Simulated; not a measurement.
Free-standing sheet of MgIBr (a trial structure of the 1T type), cell area 13.804 Å²:

```xyz
3
Lattice="3.9924 0.0000 0.0000 -1.9962 3.4575 0.0000 0.0000 0.0000 32.0000" Properties=species:S:1:pos:R:3 pbc="T T F"
Mg    0.0000    0.0000   16.0955
Br    0.0000    2.3050   17.5463
I     1.9962    1.1525   14.3582
```

These are results of an electronic-structure code, DFT PBE+D3(BJ), scalar-relativistic, plane waves, PAW, not measurements. Settings: cutoff 420 eV, Γ-centred mesh 9×9×1 on the computed 3-atom cell, Gaussian smearing of 0.02 eV; no spin polarisation. No periodic images along c.

In an external field along +c, atoms held, its energy changes by -6.450 meV a cell at +0.2 V/Å and by -8.221 meV at −0.2 V/Å.

Q: What dipole and polarisability along c does the sheet have?

A: ΔE = −pF − αF²/2. The odd part gives p = −[ΔE(+F) − ΔE(−F)]/(2F) = -0.0044 e·Å a cell (-0.021 D; the two faces differ). The even part gives α = −[ΔE(+F) + ΔE(−F)]/F² = 0.3668 e·Å²/V.

Q: What thickness does that polarisability stand for?

A: α/(ε0·A) = 0.3668 × 180.95/13.804 = 4.81 Å. For a slab of thickness t and dielectric constant ε this equals t(1 − 1/ε), so it is the thickness over which the sheet would screen the field wholly.

Q: Predict the energy change at +0.35 V/Å.

A: −p·0.35 − α·0.35²/2 = -20.92 meV; the calculation gives -20.93 meV, so the response is still linear.

Spin-orbit coupling is left out, which matters for the bands of heavy elements.

Wall-clock times with 3 atoms in the input: PBE+D3(BJ) single point (3 runs), 25 to 26 s each; PBE+D3(BJ) cell relaxation, 29 s. They ran on one thread (processor not recorded). This isn't a like-for-like benchmark. The program was a development build.
